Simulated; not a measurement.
**CdO: computed properties**

These are results of DFT PBE, scalar-relativistic, plane waves, PAW, not measurements.

Cutoff 420 eV; k points 12×12×8 on the computed 4-atom cell (Γ-centred); Gaussian smearing, width 0.10 eV; no spin polarisation.

The structure is relaxed at this level of theory with its symmetry kept, and needn't be the ground state of this composition.

```
CELL_PARAMETERS angstrom
3.66872 0.00000 0.00000
-1.83436 3.17720 0.00000
0.00000 0.00000 5.80106
ATOMIC_POSITIONS crystal
Cd 0.66667 0.33333 0.49974
Cd 0.33333 0.66667 0.99974
O 0.66667 0.33333 0.88518
O 0.33333 0.66667 0.38518
```

- Space group: P6_3mc (No. 186)
- Volume per atom: 16.90 Å³
- Formation energy from the elements' standard states (uncorrected): -1.007 eV/atom
- Kohn–Sham band gap: zero, with almost no states at the Fermi level
- Density of states at the Fermi level: 0.0 states/eV per cell
- Orbital (Löwdin) character within 0.5 eV of the Fermi level: O 2p 85 %, Cd 4d 12 %
- Bader charge by site (e): Cd (2 in the cell) 1.13, O (2 in the cell) -1.13

The cell was relaxed from a distorted copy of a database structure. Löwdin shares on free-atom orbitals overweight diffuse shells.

Wall times with 4 atoms in the input, where recorded: PBE cell relaxation, 29 s; PBE single point, 42 s. They ran on one thread of Intel Xeon 6975P-C (Granite Rapids). This isn't a like-for-like benchmark. The hosts were shared with other jobs. The program was a development build.
